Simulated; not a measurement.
Computed with an electronic-structure code, DFT PBE, scalar-relativistic, plane waves, PAW. Settings: cutoff 420 eV, Γ-centred meshes spaced at most about 0.3 Å⁻¹, and about 0.25 Å⁻¹ or finer for metals (2π included), Gaussian smearing. No spin polarisation.

All energies are static (0 K, no zero-point motion).

Question: Order these relaxed structures of Al₂H by energy, lowest first, with the energy over the lowest of them.
1.

```
CELL_PARAMETERS angstrom
4.51410 0.00000 0.00000
-2.25705 3.90932 0.00000
0.00000 0.00000 2.66344
ATOMIC_POSITIONS crystal
Al 0.33333 0.66667 0.50000
Al 0.66667 0.33333 0.50000
H 0.00000 0.00000 0.00000
```

2.

```
CELL_PARAMETERS angstrom
4.30738 0.00000 0.00000
2.13933 4.05874 0.00000
2.09467 0.02076 5.11978
ATOMIC_POSITIONS crystal
Al 0.10445 0.07193 0.18254
Al 0.50773 0.25922 0.68274
Al 0.71714 0.72486 0.37040
Al 0.77570 0.60649 0.87091
H 0.63256 0.28944 0.94858
H 0.26242 0.04806 0.44482
```

Answer: 2 (0 meV/atom), 1 (563 meV/atom). Forms: cell 2 P1; cell 1 P6/mmm. Counting H atoms around Al (those within 1.25 times the shortest such distance or 1.15 times the sum of covalent radii; the shortest distance is added where it is long for a bond): cell 2 has Al 1; cell 1 has Al 6 from 2.9 Å. Origin: cell 1, invented; cell 2, invented, then shaken at random and relaxed again. The lowest form computed isn't among them: it has space group Pmmn (No. 59), 12.8 Å³/atom and lies 39 meV/atom below the best shown. Even the lowest of the cells shown lies +0.24 eV/atom against the elements.

With hydrogen, zero-point motion can shift such differences by 10 meV/atom or more. Cells relaxed within their symmetry can be saddle points. Some types were kept out of the candidates beforehand, so the set may lack a known form.
